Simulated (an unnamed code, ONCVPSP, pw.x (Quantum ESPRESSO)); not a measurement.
**pw.x on fcc O: one setting changed**

Potential: optimised norm-conserving Vanderbilt (ONCV), ONCVPSP 4.0.1.1 (patched build), PBE; core [He], reference 2s2 2p4; waves: 2s: rc 0.70 bohr, ncon 4, nbas 7, qcut 11.3 1/bohr, 2 projectors, debl 1.8 Ha; 2p: rc 1.60 bohr, ncon 4, nbas 8, qcut 10.3 1/bohr, 2 projectors, debl 0.4 Ha; d scattering state at 0.05 Ha: rc 1.50 bohr, ncon 5, nbas 9, qcut 6.2 1/bohr, 2 projectors, debl 1.9 Ha; local part: polynomial inside 0.70 bohr (lpopt 5, dvloc0 -1 Ha); core correction: Teter function fitted to the true core (icmod 2), fcfact 0.25.

The reference run (k-mesh 18³, cutoffs 130/520 Ry, Fermi–Dirac 0.01 Ry, mixing_beta 0.4, conv_thr 1e-9, no spin) gives 0.05 GPa at 8.041 Å³/atom, where all-electron LAPW gives 0.14 GPa. This run, with its own iteration cap, changes degauss to 0, a wrong or extreme entry chosen on purpose.

```
&control
  calculation='scf', prefix='x', pseudo_dir='./', outdir='./tmp', tstress=.true., disk_io='none'
/
&system
  ibrav=0, nat=1, ntyp=1, ecutwfc=130, ecutrho=520, nbnd=10,
  occupations='smearing', smearing='fd', degauss=0
/
&electrons
  conv_thr=1e-09, mixing_beta=0.4, electron_maxstep=70
/
ATOMIC_SPECIES
O 1.0 O.UPF
CELL_PARAMETERS angstrom
  0.00000000 1.59010824 1.59010824
  1.59010824 0.00000000 1.59010824
  1.59010824 1.59010824 0.00000000
ATOMIC_POSITIONS crystal
O 0.0000 0.0000 0.0000
K_POINTS automatic
18 18 18 0 0 0
```

```bash
pw.x < O.scf.in > O.scf.out
```

**Question.** How does the run end?

**Answer.** It stops with "set_occupations: smearing requires a value for gaussian broadening (degauss)".

```
Error in routine  set_occupations (1):
      smearing requires a value for gaussian broadening (degauss)
```

The run took about 1 s on one core of a shared host (Intel(R) Xeon(R) Platinum 8559C, 192 threads, 1488 GiB, load 61).

Quantum ESPRESSO was version 7.5.
